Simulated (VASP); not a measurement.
# SiC: training a machine-learned force field on the fly

SiC, P6_3mc (no. 186), 32 atoms in the cell. PBE, on-the-fly training of a machine-learned force field; PAW potentials Si, C (PBE set).

Ensemble: NpT.

## Input

INCAR.step1:
```
GGA      = PE             # functional
PREC     = Normal         # precision mode
ENCUT    = 520            # plane-wave cutoff, eV
EDIFF    = 1E-5           # SCF threshold, eV
NELM     = 60             # most SCF steps
ALGO     = Normal         # electronic algorithm
LREAL    = Auto         
LASPH    = True           # aspherical terms in the spheres
ISMEAR   = 0              # smearing method
SIGMA    = 0.05           # smearing width, eV
ISYM     = 0            
LWAVE    = False          # write WAVECAR
LCHARG   = False          # write CHGCAR
IBRION   = 0              # ionic algorithm
NSW      = 4000           # ionic steps
POTIM    = 1.0            # step
TEBEG    = 180          
TEEND    = 780          
MDALGO   = 3            
ISIF     = 3              # what is computed and relaxed
LANGEVIN_GAMMA= 10 10        
LANGEVIN_GAMMA_L= 10           
PMASS    = 100          
RANDOM_SEED= 860938 0 0   
ML_LMLFF = True         
ML_MODE  = train        
KPAR     = 2            
NCORE    = 4             
```

INCAR.step2:
```
GGA      = PE             # functional
PREC     = Normal         # precision mode
ENCUT    = 520            # plane-wave cutoff, eV
EDIFF    = 1E-5           # SCF threshold, eV
NELM     = 60             # most SCF steps
ALGO     = Normal         # electronic algorithm
LREAL    = Auto         
LASPH    = True           # aspherical terms in the spheres
ISMEAR   = 0              # smearing method
SIGMA    = 0.05           # smearing width, eV
ISYM     = 0            
LWAVE    = False          # write WAVECAR
LCHARG   = False          # write CHGCAR
ML_LMLFF = True         
ML_MODE  = refit        
KPAR     = 2            
NCORE    = 4             
```

KPOINTS:
```
k-points
0
Monkhorst-Pack
  2 2 1
```

POSCAR:
```
SiC
1.0
    6.1520000000      0.0000000000      0.0000000000
   -3.0760000000      5.3277882840      0.0000000000
    0.0000000000      0.0000000000     10.0960000000
Si C
16 16
Direct
    0.3333333334      0.1666666666      0.2500000000
    0.3333333334      0.1666666666      0.7500000000
    0.3333333334      0.6666666666      0.2500000000
    0.3333333334      0.6666666666      0.7500000000
    0.8333333333      0.1666666666      0.2500000000
    0.8333333333      0.1666666666      0.7500000000
    0.8333333333      0.6666666666      0.2500000000
    0.8333333333      0.6666666666      0.7500000000
    0.1666666666      0.3333333334      0.0000000000
    0.1666666666      0.3333333334      0.5000000000
    0.1666666666      0.8333333333      0.0000000000
    0.1666666666      0.8333333333      0.5000000000
    0.6666666666      0.3333333334      0.0000000000
    0.6666666666      0.3333333334      0.5000000000
    0.6666666666      0.8333333333      0.0000000000
    0.6666666666      0.8333333333      0.5000000000
    0.3333333334      0.1666666666      0.4425000000
    0.3333333334      0.1666666666      0.9425000000
    0.3333333334      0.6666666666      0.4425000000
    0.3333333334      0.6666666666      0.9425000000
    0.8333333333      0.1666666666      0.4425000000
    0.8333333333      0.1666666666      0.9425000000
    0.8333333333      0.6666666666      0.4425000000
    0.8333333333      0.6666666666      0.9425000000
    0.1666666666      0.3333333334      0.1925000000
    0.1666666666      0.3333333334      0.6925000000
    0.1666666666      0.8333333333      0.1925000000
    0.1666666666      0.8333333333      0.6925000000
    0.6666666666      0.3333333334      0.1925000000
    0.6666666666      0.3333333334      0.6925000000
    0.6666666666      0.8333333333      0.1925000000
    0.6666666666      0.8333333333      0.6925000000
```

Commands (each step's output is kept before the next begins):
```
cat potpaw_PBE.64/Si/POTCAR potpaw_PBE.64/C/POTCAR > POTCAR
cp INCAR.step1 INCAR
mpirun -np 8 vasp_std > vasp.out
cp ML_ABN ../ML_AB1
cp ML_FFN ../ML_FFB
cp ML_ABN ML_AB
cp INCAR.step2 INCAR
mpirun -np 8 vasp_std > vasp.out
cp ML_FFN ../ML_FF
```

## Result

- Force error on the training data (eV/Å): 0.0137
- Energy error on the training data (eV/atom): 0.00012
- Steps with first-principles forces: 80
- Steps in all: 4000

Stages of the training:

| From (K) | To (K) | Steps | With first-principles forces | Force error (eV/Å) |
|---|---|---|---|---|
| 180 | 780 | 4000 | 80 | 0.0175 |

The force field was trained in 4000 steps, 80 of them with a first-principles calculation.

Limits: the cell is only 5.3 Å across, so each atom moves in step with near copies of itself.

VASP 6.6.1 took 2694 s on 8 cores (Intel Xeon Platinum 8259CL @ 2.50GHz (Skylake/Cascade Lake)), a shared host.
